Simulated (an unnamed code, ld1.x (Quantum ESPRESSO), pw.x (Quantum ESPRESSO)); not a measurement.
## Equation-of-state test of one TM potential (aluminium)

ld1.x (Quantum ESPRESSO) 7.5 input, shortened:

```
&input
   title='Al', zed=13., rel=1, dft='PBE', iswitch=3,
   config='[Ne] 3s2 3p0.5 3d-2'
 /
 &inputp
   pseudotype=2, tm=.true., lloc=2,
   nlcc=.true., rcore=1.70
 /
3
3S  1  0   2.00   0.00  2.10  2.10  0.0
3P  2  1   0.50   0.00  2.70  2.70  0.0
3D  3  2  -2.00   0.35  2.25  2.25  0.0
 &test
   configts(1)='3s2 3p0.5'
 /
```

Atomic tests: cutoffs needed: 10 Ry and 30 Ry (the cutoffs (Ry, on a coarse ladder) from which the occupation-weighted sum of valence levels, in a spherical-Bessel basis at the reference potential, stays within 10 and 1 mRy of its value at 400 Ry); ghost test: no extra level below or beside the all-electron valence levels (s, p, d, f tested) (spherical-Bessel basis up to 400 Ry, 20 bohr box); largest excitation error: +16 meV (all-electron minus pseudo) for 3s1 3p0, out of 7 test configurations.

Crystal test: diamond Al in pw.x 7.5, no spin, 8³ k-points, Fermi–Dirac smearing 0.01 Ry, cutoffs 50/200 Ry. The reference is all-electron LAPW (unnamed code) with the same functional, mesh and smearing; V0 and B0 come from Birch–Murnaghan fits to the pressures at five volumes. Errors are pseudo minus all-electron; Δ is the rms difference of the E(V) curves that follow from these fits, minima aligned, over ±6 % about the mean V0. Mesh and smearing are coarse, so the numbers serve the comparison and aren't converged zero-temperature values; the lattice is a test structure that the element need not adopt.

All-electron: a0 = 6.051 Å (V0 = 27.69 Å³/atom), B0 = 36.9 GPa.

Question: How far does the potential miss the all-electron equation of state?

Answer: mean pressure error (GPa): -0.09; a0 (Å): 6.046; a0 error (%): -0.08; B0 error (%): +0.7; Δ (meV/atom): 0.5. The largest radius (2.70 bohr) exceeds half the bond length (2.48 bohr), so the spheres overlap, which is one possible source of error among others.

```
V (Å³/atom)  P all-electron (GPa)  P pseudo (GPa)
     26.322                  2.08            1.98
     27.014                  0.96            0.87
     27.707                 -0.02           -0.11
     28.400                 -0.88           -0.97
     29.092                 -1.64           -1.72
```

Question: At the middle volume, how do free energy and pressure move when the wave cutoff is lowered (ecutrho kept at four times it)?

Answer:

```tsv
cutoff (Ry)	shift of F (meV/atom)	shift of P (GPa)
22	+14.4	-0.22
30	+1.7	-0.05
40	+0.6	+0.01
```

The run at the middle volume (29 k-points, 7 iterations) took about 9.6 s on one core of a shared host (Intel(R) Xeon(R) Platinum 8259CL CPU @ 2.50GHz, 96 threads, 755 GiB, load 34).
